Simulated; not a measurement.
**YSi (CrB type): equation of state**

The task here is to estimate one member of a computed series from the others.

Program: an electronic-structure code. Level of theory: DFT PBEsol, scalar-relativistic, plane waves, PAW. These are calculated values, not measurements.

### The structure to begin with

The structure is orthorhombic, space group Cmcm (No. 63). Conventional cell: a = 4.234 Å, b = 10.469 Å, c = 3.800 Å, α = 90.00°, β = 90.00°, γ = 90.00°. Y (site symmetry m2m) is surrounded by 7 Si at 2.92 to 3.10 Å. Si (site symmetry m2m) is surrounded by 2 Si at 2.48 Å and 7 Y at 2.92 to 3.10 Å.

As a file:

```
Y Si
1.0
     2.11677   -5.23438    0.00000
     2.11677    5.23438    0.00000
     0.00000    0.00000    3.80005
Y Si
2 2
Direct
  0.85926 0.14074 0.25000
  0.14074 0.85926 0.75000
  0.57599 0.42401 0.25000
  0.42401 0.57599 0.75000
```

This cell comes from an earlier session at PBEsol: 21.052 Å³/atom at 0.01 GPa, on a 8×8×8 mesh.

Volume factors to run: 0.980, 1.020, 0.960, 1.040.

The first run:

The input, input.yaml:

```yaml
crystal:
  lattice:
    - [2.1025647958, -5.1992532494, 0.0]
    - [2.1025647958, 5.1992532494, 0.0]
    - [0.0, 0.0, 3.7745478869]
  atoms:
    - { symbol: "Y", position: [0.8592574897, 0.1407425103, 0.25] }
    - { symbol: "Y", position: [0.1407425103, 0.8592574897, 0.75] }
    - { symbol: Si, position: [0.5759909626, 0.4240090374, 0.25] }
    - { symbol: Si, position: [0.4240090374, 0.5759909626, 0.75] }
basis:
  ecutwfc: 420
  ecutrho_ratio: 4
kpoints:
  mp_grid: { grid: [8, 8, 8] }
hamiltonian:
  xc: pbesol
scf:
  occupations: { method: gaussian, width: 0.05 }
output:
  forces: true
  stress: true
  eigenvalues: true
relax:
  f_tol: 0.01
  max_steps: 40
  cell: { stress_tol: 0.1, fix: [volume] }
```

Started as:

```bash
dft run input.yaml --threads 4 --pin off --max-ram 4096MiB --backend cpu --events-out ev --progress --plain --runs-dir out
```

Among the steps run: Volume × 0.980; At 1.020 of the relaxed volume; At 0.960 of the relaxed volume; At 1.040 of the relaxed volume.

One of the session's tables, all rows but one given; the rest of the session is left out.

| volume (Å³/atom) | energy (meV/atom) | pressure (GPa) |
| --- | --- | --- |
| 20.210 | 10.90 | 4.28 |
| 20.631 | ? | ? |
| 21.052 | 0.00 | 0.01 |
| 21.473 | 2.40 | -1.81 |
| 21.894 | 9.36 | -3.45 |

Estimate the missing values for volume (Å³/atom) = 20.631.

Worked estimate for «energy (meV/atom)». A straight line through the neighbours (20.210, 10.90) and (21.052, 0.00) gives 10.90 + (0.00 − 10.90) × (20.631 − 20.210) / (21.052 − 20.210) = 5.45; a parabola fitted to 3 rows on both sides gives 2.83.

As computed: energy (meV/atom): 2.65; pressure (GPa): 2.04. In «energy (meV/atom)» the line misses by +2.80 and the parabola by +0.18.

volume (Å³/atom), energy (meV/atom) and a bar:
```
    20.21       10.9 ##############################
    20.63        2.6 #######
    21.05        0.0 
    21.47        2.4 #######
    21.89        9.4 ##########################
```

Wall time of the runs with 4 atoms in the input, where recorded: PBEsol fixed-volume relaxation (4 runs), 19 to 25 s each; PBEsol single point, 23 s. They ran on 4 threads (processor not recorded). This isn't a like-for-like benchmark. The program was a development build.
